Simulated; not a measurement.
Crystal: NbW.

```
Nb W
1.0
     0.00000    2.67934    2.67934
     2.67934    0.00000    2.67934
     2.67934    2.67934    0.00000
Nb W
1 1
Direct
  0.00000 0.00000 0.00000
  0.50000 0.50000 0.50000
```

The cell was built by a generator and needn't be a form met in nature.

| Property | Result |
| --- | --- |
| Program | unnamed code |
| Task | relaxation of cell and atoms |
| Functional | PBEsol |
| Dispersion | D3(BJ) |
| Potentials or basis | built-in PAW |
| Cutoff | 420 eV (not typed: the program's choice for these potentials) |
| k mesh | 9 × 9 × 9 |
| Occupations | fermi-dirac, width 0.05 eV |
| Spin | no spin polarisation |

At the start: volume 19.23 Å³/atom.

Problem. How do energy, volume and symmetry change on relaxing?

Solution. It ends after 5 steps and the volume is 17.98 Å³/atom (-6.5 %); space group Fm-3m (No. 225, to 0.05 Å).

The path:
| step | energy change (eV) | largest force (eV/Å) | volume (Å³) |
| --- | --- | --- | --- |
| 1 | 0.0000 | 0.0000 | 38.47 |
| 2 | -0.0957 | 0.0000 | 36.26 |
| 3 | -0.0973 | 0.0000 | 35.92 |
| 4 | -0.0974 | 0.0000 | 35.96 |
| 5 | -0.0969 | 0.0000 | 35.96 |

Final structure:
```yaml
crystal:
  lattice:
    - [0.00000, 2.61970, 2.61970]
    - [2.61970, 0.00000, 2.61970]
    - [2.61970, 2.61970, 0.00000]
  atoms:
    - { symbol: Nb, position: [0.00000, 0.00000, 0.00000] }
    - { symbol: W, position: [0.50000, 0.50000, 0.50000] }
```

Caveat: the plane-wave basis is chosen anew once the cell has moved, so the energies of steps on either side of that aren't comparable; pairwise dispersion overbinds metals, which lowers pressure and volume; the PAW data sets come from PBE, with cores solved anew for the run's functional, which leaves a small shift of forces and pressure.

Cost: the PBEsol+D3(BJ) cell relaxation behind this (2 atoms in its input) needed 4.9 s of wall time on 2 threads of Arm Neoverse V2, with a peak memory of 0.33 GiB. The command was `dft run input.yaml --threads 2 --pin off --max-ram 5632MiB --backend cpu --events-out ev --progress --plain --runs-dir out`. The host was shared, so the time is rough. The program was a development build.
